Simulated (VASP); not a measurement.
# Al2P3: phonons with optPBE-vdW

Crystal: Al2P3.

```xyz
5
Lattice="3.4878 0.0000 0.0000 0.0000 3.4878 0.0000 0.0000 0.0000 6.4630" Properties=species:S:1:pos:R:3 pbc="T T T"
Al    1.7439    0.0000    1.6546
Al    0.0000    1.7439    4.8085
P     0.0000    0.0000    0.0000
P     1.7439    0.0000    4.0822
P     0.0000    1.7439    2.3809
```

The cell was built by a generator and needn't be a form met in nature.

```
Program                : VASP 6.6.1
Task                   : phonons
Functional             : optPBE-vdW
Potentials or basis    : VASP PAW PBE potentials, release 64 (Al, P)
Cutoff                 : 600 eV
k mesh                 : 6 × 6 × 3
Occupations            : fermi-dirac, width 0.05 eV
Spin                   : no spin polarisation
Further INCAR settings : ALGO = Normal; EDIFF = 1e-08; IBRION = 6; POTIM = 0.015; NSW = 1
```

* Relaxed volume: 17.16 Å³/atom
* Relaxed cell: a = 3.588 Å, b = 3.588 Å, c = 6.661 Å, α = 90.00°, β = 90.00°, γ = 90.00°
* Space group after relaxing (to 0.05 Å): P-4m2 (No. 115)
* Highest phonon frequency at Γ, LO-TO splitting left out: 291 cm⁻¹
* Most unstable mode: 129i cm⁻¹

Step by step:
| step | energy change (eV) | largest force (eV/Å) | pressure (GPa) | volume (Å³) |
| --- | --- | --- | --- | --- |
| 1 | 0.0000 | 0.3722 | 9.73 | 78.62 |
| 2 | -0.1779 | 0.2010 | -3.47 | 89.99 |
| 3 | -0.2199 | 0.1756 | -0.07 | 86.22 |
| 4 | -0.2257 | 0.1909 | -0.07 | 86.23 |
| 5 | -0.2419 | 0.2401 | -0.10 | 86.25 |
| 6 | -0.2693 | 0.3317 | -0.11 | 86.28 |
| 7 | -0.2846 | 0.2820 | 0.12 | 86.30 |
| 8 | -0.2882 | 0.3348 | 0.00 | 86.30 |
| 9 | -0.2924 | 0.3105 | -0.04 | 86.30 |
| 10 | -0.3034 | 0.2308 | -0.14 | 86.32 |
| 11 | -0.3155 | 0.0493 | -0.29 | 86.35 |
| 12 | -0.3162 | 0.0403 | -0.34 | 86.36 |
| 13 | -0.3227 | 0.0315 | -0.24 | 86.19 |
| 14 | -0.3342 | 0.0399 | 0.13 | 85.69 |
| 15 | -0.3351 | 0.0434 | 0.30 | 85.49 |
| 16 | -0.3351 | 0.0432 | 0.29 | 85.50 |
| 17 | -0.3355 | 0.0386 | 0.05 | 85.74 |
| 18 | -0.3355 | 0.0361 | -0.08 | 85.87 |
| 19 | -0.3357 | 0.0278 | -0.07 | 85.86 |
| 20 | -0.3360 | 0.0252 | -0.04 | 85.83 |
| 21 | -0.3358 | 0.0464 | 0.02 | 85.78 |
| 22 | -0.3360 | 0.0294 | -0.02 | 85.81 |
| 23 | -0.3361 | 0.0179 | 0.02 | 85.77 |
| 24 | -0.3362 | 0.0064 | 0.06 | 85.72 |
| 25 | -0.3362 | 0.0037 | 0.07 | 85.71 |
| 26 | -0.3362 | 0.0052 | -0.08 | 85.85 |
| 27 | -0.3362 | 0.0021 | 0.00 | 85.77 |
| 28 | -0.3362 | 0.0022 | 0.00 | 85.77 |
| 29 | -0.3362 | 0.0013 | 0.00 | 85.78 |

Final structure:
```yaml
crystal:
  lattice:
    - [3.58841, 0.00000, 0.00000]
    - [0.00000, 3.58841, 0.00000]
    - [0.00000, 0.00000, 6.66127]
  atoms:
    - { symbol: Al, position: [0.50000, 0.00000, 0.28248] }
    - { symbol: Al, position: [0.00000, 0.50000, 0.71752] }
    - { symbol: P, position: [0.00000, 0.00000, 0.00000] }
    - { symbol: P, position: [0.50000, 0.00000, 0.66513] }
    - { symbol: P, position: [0.00000, 0.50000, 0.33487] }
```

Phonon frequencies in cm⁻¹ (negative: imaginary):
| q point | frequencies |
| --- | --- |
| (0.000, 0.000, 0.000) | -129 -129 0 0 0 76 89 89 144 242 242 262 281 281 291 |

Run time: 30 min on 1 thread of AMD EPYC 9R45 96-Core Processor (Zen 5) (shared host), peak memory 0.5 GiB.

Caveat: some modes are imaginary; the PAW data sets were made with another functional, which shifts forces and pressure a little.
